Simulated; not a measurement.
# ZrN (antiNiAs): how the settings move a single-point run

How sensitive is a single-point run of ZrN (antiNiAs) to its settings? A reference run comes first, then two runs with altered input.

Program: an electronic-structure code. Level of theory: reference: DFT PBE, scalar-relativistic, plane waves, PAW. These are calculated values, not measurements.

2 further runs of the same task are left out: 2 that didn't finish. Runs told in other sessions of the task aren't counted.

### 1 Starting point

Symmetry: P6_3/mmc, No. 194, hexagonal system. The conventional cell has a = 3.193 Å, b = 3.193 Å, c = 5.493 Å, α = 90.00°, β = 90.00°, γ = 120.00°. Zr (site symmetry -6m2) has 6 N at 2.30 Å in its first shell of neighbours. N (site symmetry -3m) has 6 Zr at 2.30 Å in its first shell of neighbours.

As a file:

```
Zr N
1.0
     3.19315    0.00000    0.00000
    -1.59657    2.76535    0.00000
     0.00000    0.00000    5.49274
Zr N
2 2
Direct
  0.33333 0.66667 0.25000
  0.66667 0.33333 0.75000
  0.00000 0.00000 0.00000
  0.00000 0.00000 0.50000
```

### 2 Reference

File input.yaml:

```yaml
crystal:
  lattice:
    - [3.1931471578, 0.0, 0.0]
    - [-1.5965735789, 2.7653465567, 0.0]
    - [0.0, 0.0, 5.4927443701]
  atoms:
    - { symbol: Zr, position: [0.3333333333, 0.6666666667, 0.25] }
    - { symbol: Zr, position: [0.6666666667, 0.3333333333, 0.75] }
    - { symbol: "N", position: [0.0, 0.0, 0.0] }
    - { symbol: "N", position: [0.0, 0.0, 0.5] }
basis:
  ecutwfc: 420
  ecutrho_ratio: 4
kpoints:
  mp_grid: { grid: [12, 12, 8] }
  band_path:
    path:
      - [[0.0, 0.0, 0.0], [0.5, 0.0, 0.0], [0.33333333, 0.33333333, 0.0], [0.0, 0.0, 0.0], [0.0, 0.0, 0.5], [0.5, 0.0, 0.5], [0.33333333, 0.33333333, 0.5], [0.0, 0.0, 0.5]]
      - [[0.5, 0.0, 0.5], [0.5, 0.0, 0.0]]
      - [[0.33333333, 0.33333333, 0.5], [0.33333333, 0.33333333, 0.0]]
    npoints: 14
hamiltonian:
  xc: pbe
scf:
  occupations: { method: gaussian, width: 0.05 }
  n_extra_bands: 15
output:
  forces: true
  stress: true
  eigenvalues: true
  populations: true
  dos: { projected: true, de: 0.02, nscf_kmesh: { grid: [18, 18, 12] } }
  bader: true
  write_density: true
  write_potential: true
  elf: true
  volumetric_format: npy
```

Command:

```bash
$ dft run input.yaml --threads 2 --pin off --max-ram 2662MiB --backend cpu --events-out ev --progress --plain --runs-dir out
```

### 3 Changed: preconditioner local_kerker

File input.yaml:

```yaml
crystal:
  lattice:
    - [3.193147157813, 0.0, 0.0]
    - [-1.596573578907, 2.765346556688, 0.0]
    - [0.0, 0.0, 5.4927443701]
  atoms:
    - { symbol: Zr, position: [0.3333333333333, 0.6666666666667, 0.25] }
    - { symbol: Zr, position: [0.6666666666667, 0.3333333333333, 0.75] }
    - { symbol: "N", position: [0.0, 0.0, 0.0] }
    - { symbol: "N", position: [0.0, 0.0, 0.5] }
basis:
  ecutwfc: 420
  ecutrho_ratio: 4
kpoints:
  mp_grid: { grid: [12, 12, 8] }
hamiltonian:
  xc: pbe
scf:
  occupations: { method: gaussian, width: 0.05 }
  mixing: { preconditioner: local_kerker }
output:
  forces: true
  stress: true
  write_density: true
  write_potential: true
  elf: true
  volumetric_format: npy
```

### 4 Variant: xc_grid 4, pseudopotentials.kind nc, dr2_threshold 1.0e-08

File input.yaml:

```yaml
crystal:
  lattice:
    - [3.193147157813, 0.0, 0.0]
    - [-1.596573578907, 2.765346556688, 0.0]
    - [0.0, 0.0, 5.4927443701]
  atoms:
    - { symbol: Zr, position: [0.3333333333333, 0.6666666666667, 0.25] }
    - { symbol: Zr, position: [0.6666666666667, 0.3333333333333, 0.75] }
    - { symbol: "N", position: [0.0, 0.0, 0.0] }
    - { symbol: "N", position: [0.0, 0.0, 0.5] }
basis:
  ecutwfc: 420
  ecutrho_ratio: 4
  xc_grid: 4
kpoints:
  mp_grid: { grid: [12, 12, 8] }
hamiltonian:
  xc: pbe
  pseudopotentials: { kind: nc }
scf:
  occupations: { method: gaussian, width: 0.05 }
  convergence: { dr2_threshold: 1.0e-08 }
output:
  forces: true
  stress: true
```

**Question.** What will these runs give? Wanted: for each run, ending; energy change; pressure; gap; force.

**Answer**, as computed:

| run | ending | energy change | pressure (GPa) | gap (eV) | force (eV/Å) | cycles | time |
| --- | --- | --- | --- | --- | --- | --- | --- |
| reference | converged | 0 | 0.0 | 0.00 | 0.00 | 6 | 20 s |
| 1: preconditioner local_kerker | converged | 0.0 meV/atom | 0.0 | 0.00 | 0.00 | 6 | 2.8 s |
| 2: xc_grid 4, pseudopotentials.kind nc, dr2_threshold 1.0e-08 | converged | not comparable | 9.8 | 0.00 | 0.00 | 8 | 2 s |

Times don't compare one to one where runs were asked for different outputs or read a saved state (see the inputs); cycles may leave out searches for a lower state.

Residual by cycle in the longest SCF loop of each run; runs are numbered as in the table. The quantity is the density residual dr2, in eV.

| cycle | reference | run 1 | run 2 |
| --- | --- | --- | --- |
| 1 | 0.018 | 0.0187 | 2.28 |
| 2 | 0.00615 | 9.5e-4 | 0.288 |
| 3 | 9.7e-5 | 2.9e-4 | 0.0564 |
| 4 | 1.0e-5 | 1.5e-6 | 9.3e-4 |
| 5 | 5.3e-7 | 3.8e-8 | 2.4e-5 |
| 6 | 1.1e-8 | 1.1e-9 | 2.2e-6 |
| 7 | - | - | 1.2e-8 |
| 8 | - | - | 6.7e-10 |

«preconditioner local_kerker» leaves the energy as it was. Run 2 ran under the cutoff that the potentials recommend, as the log warns, so basis error is mixed into its values, and swamps them where the cutoff is far short.

Timing: 4 timed runs behind this (inputs of 4 atoms; 1 unconverged or failed) lasted 2 to 66 s of wall time each, on 2 threads of Arm Neoverse V2. Among them: PBE single point, 20 s. The hosts were shared, and the program was a development build.
